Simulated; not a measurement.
Runs of the program on TiMo. It takes space group Pm-3m (No. 221, cubic). The conventional cell has a = 3.165 Å, b = 3.165 Å, c = 3.165 Å, α = 90.00°, β = 90.00°, γ = 90.00°. Around Ti (site symmetry m-3m) lie 8 Mo at 2.74 Å. Mo (site symmetry m-3m) is surrounded by 8 Ti at 2.74 Å. The cell was built by a generator and needn't be a form met in nature.

| task | level | spin | cell | gap on the mesh (eV) | pressure (GPa) | relaxed volume (Å³/atom) |
| --- | --- | --- | --- | --- | --- | --- |
| single point | PBE0 | off | as given | none | -5.5 | - |
| single point | PBEsol0 | off | as given | none | -10.1 | - |
| single point | PBE0 | SOC, no magnetisation | as given | none | -5.4 | - |
| single point | B3LYP | off | as given | none | (a) | - |
| relaxation of cell and atoms | PBEsol0 | off | relaxed | none | 0.0 | (b) |
| relaxation of cell and atoms | PBE0 | off | relaxed | none | 0.0 | 15.41 |

Alike in all rows: potentials or basis built-in PAW; k mesh 4 × 4 × 4; cutoff (eV) 420; smearing fermi-dirac 0.05 eV; the mesh is coarse, so values aren't converged.

Q: Fill in the values left out.

A: (a) 2.0; (b) 15.06.

Caveats: all runs use coarse meshes; the PAW data sets come from PBE, with cores solved anew for the run's functional, which leaves a small shift of forces and pressure; the thresholds are loose for stress (some runs); the plane-wave basis is chosen anew once the cell has moved, so the energies of steps on either side of that aren't comparable (some runs).

A k mesh can miss the band edges, and rows without SOC leave out spin-orbit coupling on Mo.

A gap of «none» marks a metal or a gap under the smearing width.

Wall times with 2 atoms in the input: B3LYP single point, 14 s; PBE0 single point, 32 s; PBEsol0 single point, 46 s; PBE0 cell relaxation, 69 s; PBEsol0 cell relaxation, 81 s; PBE0 single point with spin-orbit coupling, 93 s. They ran on one NVIDIA H100 GPU, with 2 threads of AMD EPYC 7R13 (Zen 3). This isn't a like-for-like benchmark. The hosts were shared, so the times are rough. The program was a development build.
